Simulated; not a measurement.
## GdPd3 (AuCu3-type structure)

Level of theory: DFT, PBE+U (U_eff = 1 eV on Gd 4f), scalar-relativistic, collinear spin; plane waves to 420 eV with PAW datasets, 8×8×8 k-mesh, Gaussian smearing of 0.05 eV. The datasets are the program's generated set soft_2.

```xyz
4
Lattice="4.1546 0.0000 0.0000 0.0000 4.1546 0.0000 0.0000 0.0000 4.1546" Properties=species:S:1:pos:R:3 pbc="T T T"
Gd    0.0000    0.0000    0.0000
Pd    0.0000    2.0773    2.0773
Pd    2.0773    2.0773    0.0000
Pd    2.0773    0.0000    2.0773
```

The start was a prototype's sites filled with these elements; the Crystallography Open Database holds the compound in this structure.

Magnetic state: ferromagnetic, site spin moments Gd 6.96 μB.

The pressure at this geometry is -0.5 GPa.

Task: Which orbitals carry the states at the Fermi level, and how many states are there?

Result: Within 0.1 eV of it: Pd 4d 57 %, Gd 5d 25 %, Gd 6s 17 % (shares among the projected shells). The Fermi level sits on a steep edge: the density of states is 3.0, 1.6 and 1.2 states/eV per cell at −0.1, 0 and +0.1 eV.

Density of states (tetrahedra, averaged over 0.5 eV; states/eV per cell of 4 atoms; energy in eV from the Fermi level; projections on Löwdin-orthogonalised atomic orbitals, summed over sites):

```tsv
E	total	Pd 4d up	Pd 4d down	Gd 4f up	Gd 4f down	Gd 5d up	Gd 6s
-5.60	0.1	0.0	0.0	0.0	0.0	0.0	0.1
-5.10	0.3	0.0	0.0	0.0	0.0	0.0	0.2
-4.60	6.5	0.6	0.0	5.3	0.0	0.1	0.4
-4.10	10.7	0.8	0.8	8.0	0.0	0.2	0.4
-3.60	9.7	3.4	4.0	0.3	0.0	0.6	0.4
-3.10	8.5	3.6	3.8	0.2	0.0	0.3	0.1
-2.60	7.4	3.5	3.3	0.1	0.0	0.2	0.0
-2.10	10.7	4.7	5.0	0.0	0.0	0.2	0.1
-1.60	11.5	4.9	5.2	0.0	0.1	0.4	0.1
-1.10	7.3	3.5	3.1	0.0	0.0	0.2	0.0
-0.60	4.2	1.9	1.8	0.0	0.0	0.2	0.2
-0.10	3.2	1.1	1.0	0.0	0.0	0.3	0.3
0.40	1.0	0.1	0.1	0.0	0.0	0.2	0.2
0.90	0.5	0.0	0.0	0.0	0.0	0.1	0.1
1.40	0.3	0.0	0.0	0.0	0.1	0.0	0.0
1.90	14.8	0.2	0.3	0.0	13.0	0.3	0.0
2.40	5.2	0.5	0.3	0.0	0.3	1.7	0.1
2.90	4.6	0.4	0.3	0.0	0.1	1.6	0.0
3.40	2.6	0.1	0.3	0.0	0.0	0.5	0.0
3.90	1.2	0.1	0.1	0.0	0.0	0.3	0.0
```

Spin–orbit coupling, which matters for such heavy elements, is left out. Site moments are of spin, integrated over atomic spheres.

Cost: of two timed runs behind this (inputs of 4 atoms), the shorter took 2.1 s of wall time and the longer 7.7 s, on 4 threads of AMD EPYC 9R45 (Zen 5). For example: PBE+U single point, 2.1 s. Launch command: `dft run input.yaml --threads 4 --pin off --max-ram 7168MiB --backend cpu --events-out ev --progress --plain --runs-dir out`. The hosts were shared, and the program was a development build.
